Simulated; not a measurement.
Theory: DFT PBE, scalar-relativistic, plane waves, PAW. Settings: cutoff 420 eV, Γ-centred meshes spaced at most about 0.3 Å⁻¹, and about 0.25 Å⁻¹ or finer for metals (2π included), Gaussian smearing. No spin polarisation in the final relaxations.

Each of these unrelaxed guesses is relaxed in cell and atoms within its symmetry. A guess keeps its type if space group and coordination stay and the shape of the cell changes little (axis ratios within about 15 %, angles within 6°); the volume may change.

1. Ta2Al3N5

```cif
data_structure
_symmetry_space_group_name_H-M 'R-3m:H'
_symmetry_Int_Tables_number 166
_cell_length_a 3.3406
_cell_length_b 3.3406
_cell_length_c 40.9134
_cell_angle_alpha 90.000
_cell_angle_beta 90.000
_cell_angle_gamma 120.000
_cell_volume 395.40
loop_
_atom_site_label
_atom_site_type_symbol
_atom_site_symmetry_multiplicity
_atom_site_Wyckoff_symbol
_atom_site_fract_x
_atom_site_fract_y
_atom_site_fract_z
_atom_site_occupancy
Ta1 Ta 6 c 0.33333 0.66667 0.26667 1
Al1 Al 3 a 0.00000 0.00000 0.00000 1
Al2 Al 6 c 0.00000 0.00000 0.20000 1
N1 N 6 c 0.00000 0.00000 0.30000 1
N2 N 6 c 0.66667 0.33333 0.23333 1
N3 N 3 b 0.33333 0.66667 0.16667 1
```

2. Li2Sn

```cif
data_structure
_symmetry_space_group_name_H-M 'P-3m1'
_symmetry_Int_Tables_number 164
_cell_length_a 3.3911
_cell_length_b 3.3911
_cell_length_c 7.1917
_cell_angle_alpha 90.000
_cell_angle_beta 90.000
_cell_angle_gamma 120.000
_cell_volume 71.62
loop_
_atom_site_label
_atom_site_type_symbol
_atom_site_symmetry_multiplicity
_atom_site_Wyckoff_symbol
_atom_site_fract_x
_atom_site_fract_y
_atom_site_fract_z
_atom_site_occupancy
Li1 Li 2 d 0.33333 0.66667 0.83333 1
Sn1 Sn 1 b 0.00000 0.00000 0.50000 1
```

3. K3Hf2Ga

```cif
data_structure
_symmetry_space_group_name_H-M 'R-3m:H'
_symmetry_Int_Tables_number 166
_cell_length_a 6.3652
_cell_length_b 6.3652
_cell_length_c 13.4554
_cell_angle_alpha 90.000
_cell_angle_beta 90.000
_cell_angle_gamma 120.000
_cell_volume 472.11
loop_
_atom_site_label
_atom_site_type_symbol
_atom_site_symmetry_multiplicity
_atom_site_Wyckoff_symbol
_atom_site_fract_x
_atom_site_fract_y
_atom_site_fract_z
_atom_site_occupancy
K1 K 9 e 0.50000 0.50000 0.00000 1
Hf1 Hf 6 c 0.33333 0.66667 0.53789 1
Ga1 Ga 3 b 0.33333 0.66667 0.16667 1
```

4. CdMo7

```cif
data_structure
_symmetry_space_group_name_H-M 'Fm-3m'
_symmetry_Int_Tables_number 225
_cell_length_a 8.2652
_cell_length_b 8.2652
_cell_length_c 8.2652
_cell_angle_alpha 90.000
_cell_angle_beta 90.000
_cell_angle_gamma 90.000
_cell_volume 564.62
loop_
_atom_site_label
_atom_site_type_symbol
_atom_site_symmetry_multiplicity
_atom_site_Wyckoff_symbol
_atom_site_fract_x
_atom_site_fract_y
_atom_site_fract_z
_atom_site_occupancy
Cd1 Cd 4 a 0.00000 0.00000 0.00000 1
Mo1 Mo 4 b 0.50000 0.00000 0.00000 1
Mo2 Mo 24 d 0.00000 0.75000 0.75000 1
```

Question: Which guesses survive the relaxation?

Answer: Guesses 1, 2 and 4 keep their type. Symmetry leaves only the cell edge free in guess 4, so these can't change.

```json
{"guess": "1", "kept": "yes", "start group": "R-3m", "end group": "R-3m", "V start (Å³/atom)": "13.2", "V end": "9.4", "b/a and c/a, end over start": "1.00, 1.09", "nearest neighbours start": "Al 6, N 6, Ta 6", "nearest neighbours end": "Al 6, N 6, Ta 6"}
{"guess": "2", "kept": "yes", "start group": "P-3m1", "end group": "P-3m1", "V start (Å³/atom)": "23.9", "V end": "22.0", "b/a and c/a, end over start": "1.00, 1.04", "nearest neighbours start": "Li 12, Sn 12", "nearest neighbours end": "Li 12, Sn 12"}
{"guess": "3", "kept": "no", "start group": "R-3m", "end group": "R-3m", "V start (Å³/atom)": "26.2", "V end": "29.1", "b/a and c/a, end over start": "1.00, 1.60", "nearest neighbours start": "Ga 6, Hf 13, K 8", "nearest neighbours end": "Ga 12, Hf 6, K 4"}
{"guess": "4", "kept": "yes", "start group": "Fm-3m", "end group": "Fm-3m", "V start (Å³/atom)": "17.6", "V end": "16.2", "b/a and c/a, end over start": "1.00, 1.00", "nearest neighbours start": "Cd 12, Mo 12", "nearest neighbours end": "Cd 12, Mo 12"}
```

Neighbours count within 15 % of an atom's shortest distance; end groups are read at 0.02 Å (0.05 Å in metals).

Spin–orbit coupling, which can matter for Hf and Ta, is left out. A magnetic state wasn't ruled out in cells without spin, among them K3Hf2Ga R-3m. Cells relaxed within their symmetry can be saddle points.

Timing: 4 of the runs behind this (PBE cell relaxation; inputs of 3 to 10 atoms) took 69 s to 11 min of wall time each, on 1 to 4 threads of Intel Xeon at 2.5 GHz (Skylake/Cascade Lake). Launch command of the longest: `dft run input.yaml --threads 1 --pin off --max-ram 2560MiB --backend cpu --events-out ev --progress --plain --runs-dir out`. The hosts were shared, so the times are rough. The program was a development build.
